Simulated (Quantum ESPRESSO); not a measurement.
TiAs: zone-centre phonons under several settings

```
Ti As
1.0
     3.58633    0.00000    0.00000
     0.00000    3.58633    0.00000
     0.00000    0.00000    2.80932
Ti As
1 1
Direct
  0.00000 0.00000 0.00000
  0.50000 0.50000 0.00000
```

The cell was built by a generator and needn't be a form met in nature.

All runs used Quantum ESPRESSO 7.5; potentials GBRV 1.5 LDA; k mesh 7 × 7 × 8; no spin polarisation; cutoff 612 eV; occupations cold, width 0.2 eV.

```csv
level,geometry,volume (Å³/atom),pressure (GPa),lowest optical mode without the field (cm⁻¹),highest optical mode without the field (cm⁻¹)
LDA,relaxed at 0 GPa,?,0.0,?,?
LDA,relaxed at 5 GPa,16.84,5.0,136i,324
LDA,relaxed at 10 GPa,16.24,10.0,145i,342
LDA,relaxed at 20 GPa,15.30,20.0,162i,373
LDA,relaxed at 40 GPa,13.98,40.1,190i,422
```

Task: What stands in the row left open?

Result: Volume 17.58 Å³/atom; lowest optical mode without the field 125i cm⁻¹; highest optical mode without the field 304 cm⁻¹.

Values marked i are imaginary: the cell is unstable against those modes at that level, or the meshes are too thin.

Caveats: the mesh is thin for the phonons of a metal; some modes are imaginary; the cell is more than 3 GPa from zero pressure, which shifts response properties (some runs); the volume moved by over 15 % at a fixed basis, so the end points are rough (some runs).

For the row left open. Caveat: the mesh is thin for the phonons of a metal; some modes are imaginary.

Time and hardware: 5 timed runs behind this (LDA phonon) needed 2.9 to 3.3 min of wall time each (median 3.1 min), on one thread of Intel Xeon 6975P-C (Granite Rapids). The hosts were shared with other jobs, which can slow a run.
